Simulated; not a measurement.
CuI in the rocksalt structure, relaxed with r2SCAN, was run in a plane-wave code under altered settings. All numbers are computed, without spin polarisation but where a row says otherwise.

```yaml
crystal:
  lattice:
    - [0.00000, 2.85611, 2.85611]
    - [2.85611, 0.00000, 2.85611]
    - [2.85611, 2.85611, 0.00000]
  atoms:
    - { symbol: Cu, position: [0.00000, 0.00000, 0.00000] }
    - { symbol: I, position: [0.50000, 0.50000, 0.50000] }
```

The base run's other keys:
```yaml
kpoints:
  mp_grid: { grid: [4, 4, 4] }
hamiltonian:
  xc: hse06
scf:
  occupations: { method: fermi_dirac, width: 0.02 }
  n_extra_bands: 4
```

It takes 25 iterations with 941 plane waves at 420 eV and 8 k points, and leaves a mean stress of +1.87 GPa. The gap over this mesh is 0.941 eV.

Outcomes, with energy and stress as changes against the base:

| setting | outcome | ΔF (meV/atom) | Δ mean stress (GPa) | gap on the mesh (eV) | iterations |
| --- | --- | --- | --- | --- | --- |
| PBE hybrid, exx coeff 0.3, omega 0.2078 1/Å | converged | – | +0.1 | 1.247 | 26 |
| PBE hybrid, exx coeff 0.5, omega 0.5 1/Å | converged | – | +0.9 | 1.428 | 24 |
| PBE hybrid, exx coeff 0.4, unscreened | converged | – | +0.2 | 2.967 | 30 |
| PBE hybrid, exx coeff 0.1, omega 0.3 1/Å | converged, warned | – | -0.8 | none | 24 |
| scf.max_iter: 2 | not converged | – | – | – | 2 |
| basis.ecutrho_ratio: 8 | converged | 0.0 | 0.0 | 0.941 | 25 |

A dash marks a value that wasn't obtained or can't be compared. Stress is positive in compression.

- PBE hybrid, exx coeff 0.3, omega 0.2078 1/Å. That is 30 % exact exchange, screened with ω = 0.2078 1/Å, against HSE06's 25 % screened at 0.208 1/Å. The mean stress moves by +0.1 GPa and the gap on the mesh by +0.306 eV (to 1.247). Totals of different functionals aren't comparable.
- PBE hybrid, exx coeff 0.5, omega 0.5 1/Å. That is 50 % exact exchange, screened with ω = 0.5 1/Å, against HSE06's 25 % screened at 0.208 1/Å. The mean stress moves by +0.9 GPa and the gap on the mesh by +0.487 eV (to 1.428). Totals of different functionals aren't comparable.
- PBE hybrid, exx coeff 0.4, unscreened. That is 40 % exact exchange, at all ranges, against HSE06's 25 % screened at 0.208 1/Å. The mean stress moves by +0.2 GPa and the gap on the mesh by +2.026 eV (to 2.967). Totals of different functionals aren't comparable.
- PBE hybrid, exx coeff 0.1, omega 0.3 1/Å. That is 10 % exact exchange, screened with ω = 0.3 1/Å, against HSE06's 25 % screened at 0.208 1/Å. The mean stress moves by -0.8 GPa and the gap on the mesh by -0.945 eV (no gap is left). Totals of different functionals aren't comparable. Warned: filled band counts differ across k points.
- scf.max_iter: 2. No converged result was reached. It stopped after 2 iterations; the base needs 25. Nothing that it printed is a property of the solid. Error: did not converge after 2 iterations: dr2 = 1.33e-2 (threshold 1.00e-7), under the density mixer `msr1`, which `scf.mixing.algorithm: auto` chose by the deck's other keys (type `scf.mixing.algorithm: msr1` to keep it); this SCF is the semilocal warm-up of a hybrid solve, ahead of its exchange loop […]

Within 1 meV an atom, 0.1 GPa and 0.005 eV of the base stay: basis.ecutrho_ratio: 8.

Spin-orbit coupling is left out, which matters wherever the heavy atoms make up the band edges.

The program warns that its thresholds are loose for a hybrid's stress.

The meshes of the hybrids are coarse, so their gaps aren't converged to the digits shown.

Cost: 7 timed runs behind this (inputs of 2 atoms; 1 unconverged or failed) lasted 3.3 to 24 s of wall time each (median 21 s), on 4 threads (processor not recorded). Among them: HSE06 single point, 24 s. Launch command: `dft run input.yaml --threads 4 --pin off --max-ram 3686MiB --backend cpu --events-out ev --progress --plain --runs-dir out`. The program was a development build.
